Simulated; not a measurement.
Is this Zn5S3O2 structure a true minimum?

It was reached by relaxing an invented guess, and it needn't be the stable form of this composition.

All numbers below come from DFT PBE, scalar-relativistic, plane waves, PAW. Cutoff 420 eV; k points 16×16×16 on the computed 10-atom cell (Γ-centred); Gaussian smearing, width 0.10 eV; no spin polarisation.

The cell below (10 atoms, space group I4/mmm (No. 139)) is relaxed within its symmetry.

```
Zn S O
1.0
    -1.73228    1.73228   12.63215
     1.73228   -1.73228   12.63215
     1.73228    1.73228  -12.63215
Zn S O
5 3 2
Direct
  0.66663 0.66663 0.00000
  0.33337 0.33337 0.00000
  0.90774 0.90774 0.00000
  0.50000 0.50000 0.00000
  0.09226 0.09226 0.00000
  0.81508 0.81508 0.00000
  0.00000 0.00000 0.00000
  0.18492 0.18492 0.00000
  0.41285 0.41285 0.00000
  0.58715 0.58715 0.00000
```

For the test it was strained at random (σ = 1.5 % a component), the atoms were moved at random (σ = 0.10 Å), and all was relaxed again on a coarse 6×6×6 mesh (in the run’s order of axes) with 0.20 eV smearing, with no symmetry imposed.

Weakly bound directions are ill-defined at this level, which has no dispersion term.

Question: What happens?

Answer: It doesn't return. The energy falls by 296 meV/atom on that mesh, the volume changes by 9.8 %, and the end has space group Imm2 (No. 44) at a loose tolerance. Relaxed again on a 10×10×10 mesh with 0.02 eV smearing, the new structure lies 295 meV/atom below the first (mesh in the axes of the run's cell; the cell below is made exact in the group named). Space group Imm2 (No. 44), orthorhombic, a = 3.629 Å, b = 18.178 Å, c = 5.042 Å. Zn on a site of symmetry m has 1 O at 2.00 Å and 3 S at 2.32–2.37 Å; around Zn on a second site of symmetry m lie 2 O at 2.09 Å and 2 S at 2.32–2.33 Å; around S on a site of symmetry m lie 4 Zn at 2.32–2.37 Å; O is surrounded by 4 Zn at 2.00–2.09 Å; 2 more sites not described.

```
Zn S O
1.0
    -1.81469    9.08891    2.52083
     1.81469   -9.08891    2.52083
     1.81469    9.08891   -2.52083
Zn S O
5 3 2
Direct
  0.78204 0.09636 0.68568
  0.41068 0.09636 0.31432
  0.06913 0.16891 0.90022
  0.58871 0.08871 0.50000
  0.26869 0.16891 0.09978
  0.67932 0.87824 0.80108
  0.87744 0.87744 0.00000
  0.07716 0.87824 0.19892
  0.27880 0.87342 0.40538
  0.46804 0.87342 0.59462
```

Wall-clock times with 10 atoms in the input, where recorded: PBE single point, 1.4 s; PBE cell relaxation (3 runs), 58 s to 3.9 min each. They ran on 4 threads of AMD EPYC 9B45 (Zen 5). Launch command: `dft run input.yaml --threads 4 --pin off --max-ram 8192MiB --backend cpu --events-out ev --progress --plain --runs-dir out`. This isn't a like-for-like benchmark. The hosts were shared with other jobs. The program was a development build.
